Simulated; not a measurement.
## Trial structures of BeCd3S4: starts and ends

These are results of an electronic-structure code, DFT PBE, scalar-relativistic, plane waves, PAW, not measurements. All cells share a 420 eV cutoff and Γ-centred k meshes spaced about 0.3 Å⁻¹ or finer (0.25 for metals, 2π included). No spin polarisation in the final relaxations.

Each guess was relaxed in cell and atoms at zero pressure, within the symmetry of its start. Temperature and zero-point effects are left out. Coordination counts S atoms around Be and Cd (those within 1.25 times the shortest such distance or 1.15 times the sum of covalent radii).

| guess | made from | start group | V start (Å³/atom) | end group | V end (Å³/atom) | coordination at the end | gap on mesh (eV) | E over the lowest end (meV/atom) |
| --- | --- | --- | --- | --- | --- | --- | --- | --- |
| 1 | a cell proposed by chemical analogy | P-43m | 20.7 | P-43m | 22.6 | Be 4, Cd 4 | 1.64 | 26 |
| 2 | a cell proposed by chemical analogy | Pmn2_1 | 20.7 | Pmn2_1 | 22.5 | Be 4, Cd 4 | 1.66 | 0 |
| 3 | TaCu3Se4 type | P-43m | 23.5 | P-43m | 29.8 | Be 4, Cd 4 | 1.51 | 124 |
| 4 | VAg3O4 type | I-42m | 23.5 | I-42m | 22.5 | Be 4, Cd 4 | 1.62 | 7 |
| 5 | a cell proposed by chemical analogy | P-4m2 | 20.7 | ? | ? | ? | ? | ? |

Guess 5 as it starts:

```
Be Cd S
1.0
     3.88000    0.00000    0.00000
     0.00000    3.88000    0.00000
     0.00000    0.00000   11.00000
Be Cd S
1 3 4
Direct
  0.00000 0.00000 0.00000
  0.00000 0.00000 0.50000
  0.50000 0.50000 0.23500
  0.50000 0.50000 0.76500
  0.00000 0.50000 0.09000
  0.50000 0.00000 0.91000
  0.00000 0.50000 0.63000
  0.50000 0.00000 0.37000
```

Question: Predict the end of this guess and its energy over the lowest end.

Answer: It ends in Be and Cd ordered on zinc blende sites, space group P-4m2 (No. 115), with a = 3.934 Å, c = 11.728 Å, 22.7 Å³/atom and a gap of 1.42 eV; its coordination is Be 4, Cd 4. It lies 54 meV/atom over the lowest end, above guess 1 and below guess 3. Counting S atoms around Be and Cd, this end and the lowest (guess 2) both have Be 4, Cd 4.

```
CELL_PARAMETERS angstrom
3.93407 0.00000 0.00000
0.00000 3.93407 0.00000
0.00000 0.00000 11.72800
ATOMIC_POSITIONS crystal
Be 0.00000 0.00000 0.00000
Cd 0.00000 0.00000 0.50000
Cd 0.50000 0.50000 0.22671
Cd 0.50000 0.50000 0.77329
S 0.00000 0.50000 0.08894
S 0.50000 0.00000 0.91106
S 0.00000 0.50000 0.63664
S 0.50000 0.00000 0.36336
```

The zero of energy is the elements' standard structures at the same level; no fitted shifts are applied.

Question: Is the lowest end bound against the elements?

Answer: Yes: its formation energy is −0.736 eV/atom. It lies below the elements, which doesn't yet make it stable against other compounds or structures.

Kohn–Sham gaps at this level usually fall short of measured ones. The reference form of S is held partly by dispersion forces, which this level lacks. Cells relaxed within their symmetry can be saddle points. A lower structure may well exist outside this small set. Some types were kept out of the candidates beforehand, so the set may lack a known form.

Cost: 10 of the runs behind this (PBE cell relaxation; inputs of 8 to 16 atoms) took 7.1 s to 5.2 min of wall time each (median 69 s), on one thread of Intel Xeon Platinum 8259CL (Skylake/Cascade Lake). Launch command: `dft run input.yaml --threads 1 --pin off --max-ram 2560MiB --backend cpu --events-out ev --progress --plain --runs-dir out`. The hosts were shared, so the times are rough. The program was a development build.
